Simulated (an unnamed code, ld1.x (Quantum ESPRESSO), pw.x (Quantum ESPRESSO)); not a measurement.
**From atom to crystal: PAW potential for tantalum (Ta)**

```json
{
  "Element": "tantalum (Ta)",
  "Generator": "ld1.x (Quantum ESPRESSO) 7.5",
  "Type": "PAW",
  "Functional": "PBEsol",
  "Relativity": "scalar-relativistic",
  "Frozen core": "[Kr] 4d10 4f14",
  "Valence charge": "13",
  "Reference configuration": "5s2 5p6 5d3 6s2 6p0",
  "Partial waves": "5s (bound): rcut 1.50, rcutus 1.60 bohr; 6s (bound): rcut 1.50, rcutus 1.60 bohr; 5p (bound): rcut 2.00, rcutus 2.40 bohr; 6p (bound, empty): rcut 2.00, rcutus 2.40 bohr; 5d (bound): rcut 2.05, rcutus 2.70 bohr; 5d channel at 0.55 Ry: rcut 2.05, rcutus 2.70 bohr",
  "Local potential": "all-electron potential smoothed inside 1.85 bohr (lloc = -1)",
  "Core correction": "none",
  "Augmentation charge": "PSQ, inside the norm-conserving radii"
}
```

Crystal test: sc Ta in pw.x 7.5, no spin, 12³ k-points, Fermi–Dirac smearing 0.01 Ry, cutoffs 40/320 Ry. The lattice is a test structure that the element need not adopt, and mesh and smearing are coarse.

pw.x input:

```
&control
  calculation='scf', prefix='x', pseudo_dir='./', outdir='./tmp', tstress=.true., disk_io='none'
/
&system
  ibrav=0, nat=1, ntyp=1, ecutwfc=40, ecutrho=320, nbnd=14,
  occupations='smearing', smearing='fd', degauss=0.01
/
&electrons
  conv_thr=1e-09, mixing_beta=0.4, electron_maxstep=70
/
ATOMIC_SPECIES
Ta 1.0 Ta.UPF
CELL_PARAMETERS angstrom
  2.69798661 0.00000000 0.00000000
  0.00000000 2.69798661 0.00000000
  0.00000000 0.00000000 2.69798661
ATOMIC_POSITIONS crystal
Ta 0.0000 0.0000 0.0000
K_POINTS automatic
12 12 12 0 0 0
```

```bash
pw.x < Ta.scf.in > Ta.scf.out
```

Question: How does the run end?

Answer: Failed (cdiaghg: S matrix not positive definite). The atomic test gives a lowest overlap eigenvalue of -5.66 in the s channel. The largest radius (2.70 bohr) exceeds half the bond length (2.55 bohr), so the spheres overlap, which is one possible source of error among others. Note: ghost state, extra bound levels that the all-electron valence spectrum of the same l lacks: d at -4.9 eV (s, p not tested). A true bound ghost makes a file unfit for plane-wave use. Its overlap operator is not positive definite. Atomic configuration tests: test run stopped at test 2 of 7 (negative rho). The log shows:

```
Message from routine setup:
     using ibrav=0 with symmetry is DISCOURAGED, use correct ibrav instead
     lattice parameter (alat)  =       5.0985  a.u.
     unit-cell volume          =     132.5305 (a.u.)^3
     number of electrons       =        13.00
     number of Kohn-Sham states=           14
     kinetic-energy cutoff     =      40.0000  Ry
     charge density cutoff     =     320.0000  Ry
     scf convergence threshold =      1.0E-09
     Exchange-correlation= SLA  PW   PSX  PSC
     number of k points=    84  Fermi-Dirac smearing, width (Ry)=  0.0100
     Error in routine cdiaghg (26):
     S matrix not positive definite
```
